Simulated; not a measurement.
# LaHg (CsCl type): zero-pressure volume and bulk modulus with RPBE + D4

The task here is to estimate one member of a computed series from the others.

Computed with an electronic-structure code (DFT RPBE + D4, scalar-relativistic, plane waves, PAW, unless a step's input says otherwise).

## The structure to begin with

The structure is cubic, space group Pm-3m (No. 221). Conventional cell: a = 3.837 Å, b = 3.837 Å, c = 3.837 Å, α = 90.00°, β = 90.00°, γ = 90.00°. Around La (site symmetry m-3m) lie 8 Hg at 3.32 Å. Hg (site symmetry m-3m) has 8 La at 3.32 Å as nearest neighbours.

As a file:

```
CELL_PARAMETERS angstrom
3.83700 0.00000 0.00000
0.00000 3.83700 0.00000
0.00000 0.00000 3.83700
ATOMIC_POSITIONS crystal
La 0.00000 0.00000 0.00000
Hg 0.50000 0.50000 0.50000
```

An earlier run on this cell at PBE gave 3.61 GPa at 28.245 Å³/atom (8×8×8 mesh), no gap. The cell is compressed at this level.

Set-up of the first run:

Contents of input.yaml:

```yaml
crystal:
  lattice:
    - [3.8369977981, 0.0, 0.0]
    - [0.0, 3.8369977981, 0.0]
    - [0.0, 0.0, 3.8369977981]
  atoms:
    - { symbol: La, position: [0.0, 0.0, 0.0] }
    - { symbol: Hg, position: [0.5, 0.5, 0.5] }
basis:
  ecutwfc: 420
  ecutrho_ratio: 4
kpoints:
  mp_grid: { grid: [8, 8, 8] }
hamiltonian:
  xc: rpbe
  dispersion: d4
scf:
  occupations: { method: gaussian, width: 0.05 }
output:
  forces: true
  stress: true
  eigenvalues: true
```

The run is started by

```sh
$ dft run input.yaml --threads 4 --pin off --max-ram 6144MiB --backend cpu --events-out ev --progress --plain --runs-dir out
```

Steps of the session up to this table: At the given cell; Stepping to 28.605 Å³/atom; Stepping to 29.223 Å³/atom; Volume × 0.98 of the new zero; Volume × 1.02 of the new zero; Volume × 0.96 of the new zero; Volume × 1.04 of the new zero.

One of the session's tables, all rows but one given; the rest of the session is left out.

It belongs to the step «Energy and pressure against volume». 

```
volume (Å³/atom)  energy (meV/atom)  pressure (GPa)
          28.054               8.14            2.33
          28.639                  ?               ?
          29.223               0.00           -0.01
          29.808               1.86           -1.01
          30.392               7.18           -1.91
```

Estimate the missing values for volume (Å³/atom) = 28.639.

Worked estimate for «energy (meV/atom)». A straight line through the neighbours (28.054, 8.14) and (29.223, 0.00) gives 8.14 + (0.00 − 8.14) × (28.639 − 28.054) / (29.223 − 28.054) = 4.07; a parabola fitted to 3 rows on both sides gives 2.09.

**Answer.** energy (meV/atom): 1.96; pressure (GPa): 1.10. In «energy (meV/atom)» the line misses by +2.11 and the parabola by +0.13.

Run times: 8 of the runs behind this (inputs of 2 atoms) needed 0.77 to 0.94 s of wall time each (median 0.88 s), on 4 threads of Arm Neoverse V1. For example: PBE single point, 0.77 s. The hosts were shared with other jobs. The program was a development build.
